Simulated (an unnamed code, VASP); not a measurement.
## GeSe in VASP and in the unnamed code

File INCAR:

```
PREC     = Accurate       # precision mode
ENCUT    = 520            # plane-wave cutoff, eV
EDIFF    = 1E-6           # SCF threshold, eV
ISMEAR   = -1             # smearing method
SIGMA    = 0.02           # smearing width, eV
LREAL    = False          # projectors in reciprocal space
LASPH    = True           # aspherical terms in the spheres
NELM     = 100            # most SCF steps
ALGO     = Normal         # electronic algorithm
ISIF     = 2              # what is computed and relaxed
LWAVE    = False          # write WAVECAR
LCHARG   = False          # write CHGCAR
GGA      = PE             # functional
NBANDS   = 17             # bands
```

KPOINTS

```
regular mesh
0
Gamma
  8 8 8
```

The input POSCAR:

```
GeSe
1.0
    0.0000000000      2.8426536259      2.8108905625
    2.8426536259      0.0000000000      2.8108905625
    2.8426536259      2.8426536259      0.0000000000
Ge Se
1 1
Direct
    0.0000000000      0.0000000000      0.0000000000
    0.5000000000      0.5000000000      0.5000000000
```

Input for the unnamed code:

```yaml
crystal:
  lattice:
    - [0.0, 2.8426536259, 2.8108905625]
    - [2.8426536259, 0.0, 2.8108905625]
    - [2.8426536259, 2.8426536259, 0.0]
  atoms:
    - { symbol: Ge, position: [0.0, 0.0, 0.0] }
    - { symbol: Se, position: [0.5, 0.5, 0.5] }
kpoints:
  mp_grid: { grid: [8, 8, 8] }
  band_path:
    path:
      - [0.0, 0.0, 0.0]
      - [0.5, 0.0, 0.5]
      - [0.625, 0.25, 0.625]
      - [0.375, 0.375, 0.75]
      - [0.5, 0.5, 0.5]
      - [0.5, 0.25, 0.75]
    npoints: 1
hamiltonian:
  xc: pbe
scf:
  occupations: { method: fermi_dirac, width: 0.02 }
  n_extra_bands: 4
output:
  forces: true
  stress: true
  eigenvalues: true
```

Change from the starting cell: biaxial_xy strain +1.1%.

Alike in both runs: task single point; functional PBE; k mesh 8 × 8 × 8; occupations fermi-dirac, width 0.02 eV; no spin polarisation.

|  | VASP | unnamed code |
| --- | --- | --- |
| version | VASP 6.6.1 | unnamed code |
| potentials or method | VASP PAW PBE potentials, release 64 (Ge_d, Se) | plane waves, PAW |
| plane-wave cutoff (eV) | 520 | 420 |
| valence electrons in the cell | 20 | 30 |

VASP gave:

| Property | Result |
| --- | --- |
| pressure (GPa) | -0.1 |
| largest component of the traceless stress (GPa) | 1.10 |

Q: What did the unnamed code give for the same quantities?

A: Pressure (GPa): 0.0; largest component of the traceless stress (GPa): 1.10.

The two sets of potentials don't hold the same shells in valence.

A k mesh can miss the band edges.

Cost of the runs:

|  | VASP | unnamed code |
| --- | --- | --- |
| wall time | not given | 1.5 s |
| run on | 1 core | 4 threads |
| processor | Intel Xeon 6975P-C (Granite Rapids) | not recorded |
| launch command | `mpirun -np 1 vasp_std > vasp.out` | `dft run input.yaml --threads 4 --pin off --max-ram 3686MiB --backend cpu --events-out ev --progress --plain --runs-dir out` |

Each run was timed once on a host shared with other jobs, which can slow it. A run may also have computed things that aren't shown. The unnamed code was a development build.
